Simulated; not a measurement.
**Structures of NaC3: which is lowest?**

Plane-wave DFT with scalar-relativistic PAW potentials, cutoff 420 eV, Γ-centred meshes chosen by cell and gap, Gaussian smearing with energies taken to zero width. Every cell was relaxed (cell and atoms) in a run of its own, within the symmetry of its start. Functional: PBE.

Relaxed structures (starts from databases or built by putting these elements on another compound's sites):
A. Cmcm, 8 atoms in the computed cell, a = 5.134 Å, b = 10.143 Å, c = 3.760 Å; sites (symmetry × multiplicity) Na m2m × 4, C ..m × 8 + m2m × 4; start: built
B. R-3c, 8 atoms in the computed cell, a = 5.264 Å, c = 14.940 Å; sites (symmetry × multiplicity) Na -3. × 6, C .2 × 18; start: built

Question: Rank them by energy. Could pressure change the order?

Answer:
```csv
structure,group,E − E(lowest) (meV/atom),V (Å³/atom),gap on mesh (eV)
B,R-3c,0.0,14.94,0.00
A,Cmcm,163,12.24,0.00
```

B is lowest, 163 meV/atom under A. A is denser by 2.70 Å³/atom, so pressure favours it: ΔE/ΔV, with ΔE in eV and 1 eV/Å³ = 160.2 GPa, gives about 10 GPa for equal enthalpy if both cells were rigid, a rough figure since the two compress differently. Other structures may lie lower than all of these, and vibrations aren't counted.

Of two timed runs behind this (PBE cell relaxation; inputs of 8 atoms), the shorter took 2.8 min of wall time and the longer 4.5 min, on one thread of Arm Neoverse V1. Launch command: `dft run input.yaml --threads 1 --pin off --max-ram 2560MiB --backend cpu --events-out ev --progress --plain --runs-dir out`. The hosts were shared, and the program was a development build.
